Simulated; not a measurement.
Calculated 201Hg nuclear quadrupole resonance for HgTe under strain

Cell: a structure deposited in the COD, relaxed with PBE at fixed cell and then changed (z stretched by 3 %, ions relaxed).

```xyz
2
Lattice="0.0000 3.2235 3.3202 3.2235 0.0000 3.3202 3.2235 3.2235 0.0000" Properties=species:S:1:pos:R:3 pbc="T T T"
Hg    0.0000    0.0000    0.0000
Te    1.6117    1.6117    1.6601
```

Sites (sets of like atoms) are named by element and the number of their first atom in this list.

All values are calculated (DFT, PBE, plane waves and PAW, scalar-relativistic, 420 eV cutoff, Γ-centred 13×13×13 k-points, Fermi–Dirac smearing 0.05 eV), not measured.

201Hg: I = 3/2, Q = 387.0 mb (year-2017 value). Static lattice, zero field.

(1) Predict the zero-field 201Hg lines of each site.

## Answers

(1) For I = 3/2 there is one line, ν = (|C_Q|/2)(1 + η²/3)^½.

```json
{"site": "Hg", "atoms": "1", "V_zz (10²¹ V/m²)": "-1.61", "C_Q (MHz)": "-15.1", "η": "0.00", "line frequencies (MHz)": "7.54"}
```

An axis of threefold or higher order runs through Hg, so V_zz lies along it and η is zero.

The run finds no gap above 0.1 eV (a metal, or nearly one), so the gradients can move by 10 % or more with the k-mesh. Spin–orbit coupling is left out, which by the program's warning shifts gradients at and beside heavy atoms such as Hg by some per cent, and by up to a factor of two. Semilocal functionals make gaps too small and can close them, so the real compound need not be a metal.

The relaxation (1 step) took 23 s of wall time (23 s of CPU time) and 0.69 GiB at its peak, on 1 thread of AMD EPYC 9R14 (Zen 4) (x86_64; 16 cores open to the job, memory cap 3.0 GiB, no GPU), a shared host with a load of 0.5 a core.
